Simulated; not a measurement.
Computed properties of TiBr2

```
Ti Br
1.0
     0.00000    3.28931    3.28931
     3.28931    0.00000    3.28931
     3.28931    3.28931    0.00000
Ti Br
1 2
Direct
  0.00000 0.00000 0.00000
  0.25000 0.25000 0.25000
  0.75000 0.75000 0.75000
```

Atoms are numbered in the order listed.

The cell was built from the fluorite type and relaxed in the same program, and has space group Fm-3m; it needn't be a known or the stable phase.

Levels of theory: DFT, PBE, all-electron LAPW, scalar-relativistic; DFT, PBE, PAW with the program's default frozen-core files, scalar-relativistic.

For LAPW: a Γ-centred 12×12×12 k mesh, Fermi–Dirac smearing of 0.05 eV, basis error target 0.5 meV/atom, no spin polarisation. PAW takes a cutoff of 420 eV at this cell. The runs share mesh, smearing and spin set-up. Values come from LAPW unless marked.

```
Band gap                                                                                                               : none at this level of theory (metallic, semimetallic, or a small gap that the functional closes)
Density of states at the Fermi level (0.2 eV bin)                                                                      : 12.78 states/eV per cell
Löwdin charges (with 0.16 e of the cell spilling out of the atomic basis, so their sizes and signs hang on that basis) : Ti1 0.68, Br2 -0.26 e
Bader charges (from the PAW run)                                                                                       : Ti1 +1.39, Br2 -0.70 e
Volume per atom                                                                                                        : 23.73 Å³
Pressure at this cell                                                                                                  : 0.00 GPa
```

Cost: of two timed runs behind this (inputs of 3 atoms), the shorter took 23 s of wall time and the longer 65 s, on one thread (processor not recorded). The program was a development build.
